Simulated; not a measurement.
A single-point calculation of Ga3BSb4, ordered on the zincblende lattice (P-43m) with 8 atoms a cell with the program, at the level HSE06. The cell was relaxed beforehand with r2SCAN.

```yaml
crystal:
  lattice:
    - [5.914814883, 0.0, 0.0]
    - [0.0, 5.914814883, 0.0]
    - [0.0, 0.0, 5.914814883]
  atoms:
    - { symbol: B, position: [0.0, 0.0, 0.0] }
    - { symbol: Sb, position: [0.2310847495, 0.2310847495, 0.2310847495] }
    - { symbol: Ga, position: [0.5, 0.5, 0.0] }
    - { symbol: Sb, position: [0.7689152505, 0.7689152505, 0.2310847495] }
    - { symbol: Ga, position: [0.5, 0.0, 0.5] }
    - { symbol: Sb, position: [0.7689152505, 0.2310847495, 0.7689152505] }
    - { symbol: Ga, position: [0.0, 0.5, 0.5] }
    - { symbol: Sb, position: [0.2310847495, 0.7689152505, 0.7689152505] }
kpoints:
  mp_grid: { grid: [4, 4, 4] }
  band_path:
    path: [[0.0, 0.0, 0.0], [0.0, 0.5, 0.0], [0.5, 0.5, 0.0], [0.5, 0.5, 0.5]]
    npoints: 1
hamiltonian:
  xc: hse06
scf:
  occupations: { method: fermi_dirac, width: 0.02 }
  n_extra_bands: 6
output:
  forces: true
  stress: true
  eigenvalues: true
  write_density: true
  write_potential: true
  elf: true
  volumetric_format: npy
```

The output follows, shortened, with numbered blanks.
```
scf.n_extra_bands = 6 over 51 filled bands (N_el = 102.0): the run solves 57 bands
Functional definition: HSE06
Crystal: 8 atoms, lattice volume = 206.930 Å³
Basis set: ecut = 420 eV, 3959 PW (Γ)
Symmetry: 24 space group operations
Space group: P-43m (ITA 215)
k-points: 10 of 64 (time reversal used)
Exchange kernel: α = 0.2500, screened, ω = 0.2079 Å⁻¹, Wigner–Seitz truncation, v(0) = 1046.7395 eV·Å³, q-mesh 4×4×4
hybrid outer 1: dexx = +3.881e-2 eV, tail = 2.00e-4 eV
hybrid outer 2: dexx = +4.437e-6 eV, tail = 6.98e-8 eV, Δε = 2.93e-3 eV, ΔF = 3.26e-3 eV/Å
NSCF: frozen V_eff on 4 k-points
Free energy (F): -37461.336081 eV
[1]
--- Forces (eV/Å), atoms counted from 1 ---
[2]
--- Stress (GPa, compression-positive) ---
       -0.100206       0.000000       0.000000
        0.000000      -0.100206       0.000000
        0.000000       0.000000      -0.100206
  P = ⅓ Tr σ = -0.1002 GPa (-1.002 kbar)
--- Band table (eV; the first three rows and the last of 10) ---
[3]
```

The rows of the band table are 0: (0, 0, 0) = Γ, 1: (0, 0, 1/4), 2: (0, 0, -1/2) = X, 9: (-1/2, -1/2, -1/2) = R.

Q: Give the withheld lines. They hold the forces, the Fermi energy and the band table.

A:
```
[1]
Fermi energy:    8.370399 eV
[2]
  atom   1  B       0.00000      0.00000      0.00000
  atom   2  Sb    -0.07148    -0.07148    -0.07148
  atom   3  Ga      0.00000      0.00000      0.00000
  atom   4  Sb      0.07148      0.07148    -0.07148
  atom   5  Ga      0.00000      0.00000      0.00000
  atom   6  Sb      0.07148    -0.07148      0.07148
  atom   7  Ga      0.00000      0.00000      0.00000
  atom   8  Sb    -0.07148      0.07148      0.07148
[3]
  k-point 0: bands = […, 5.1217, 5.1217, 5.1217, 8.0768, 8.0768, 8.0768, 8.9057, 9.0191, 9.0191, 9.6686, …]
  k-point 1: bands = […, 4.4564, 5.2620, 5.2620, 6.1567, 7.3518, 7.3518, 9.2632, 9.8412, 10.2538, 10.3535, …]
  k-point 2: bands = […, 4.0756, 4.2796, 5.7117, 5.7117, 6.5137, 6.5137, 9.6183, 9.6946, 11.1156, 11.4416, …]
  k-point 9: bands = […, 5.9808, 6.8428, 6.8428, 6.8428, 7.1522, 7.1522, 8.6420, 9.2310, 9.2310, 9.2310, …]
```
The trailing digits, and the zero of the energies, depend on the potentials and thresholds.

With HSE06 the valence top lies at Γ and the conduction bottom at R, 0.57 eV higher; the smallest vertical gap, at Γ, is 0.83 eV. The gap is the least over the mesh and the extra points. The mean stress, -0.1 GPa, is small, and the program warns that its thresholds are loose for a hybrid's stress. The largest force is 0.12 eV/Å.

Command: `dft run input.yaml --threads 4 --pin off --max-ram 6451MiB --backend cpu --events-out ev --progress --plain --runs-dir out`. It took 3 min on 4 threads of Arm Neoverse V1, on a shared host, load about 0.3 per core; peak host memory 4.3 GiB.

No spin polarisation. The prototype was imposed, so other structures may be more stable.

No spin-orbit coupling is included; it can move band edges with weight on the heavy atoms by tenths of an eV.

The meshes of the hybrids are coarse, so their gaps aren't converged to the digits shown.
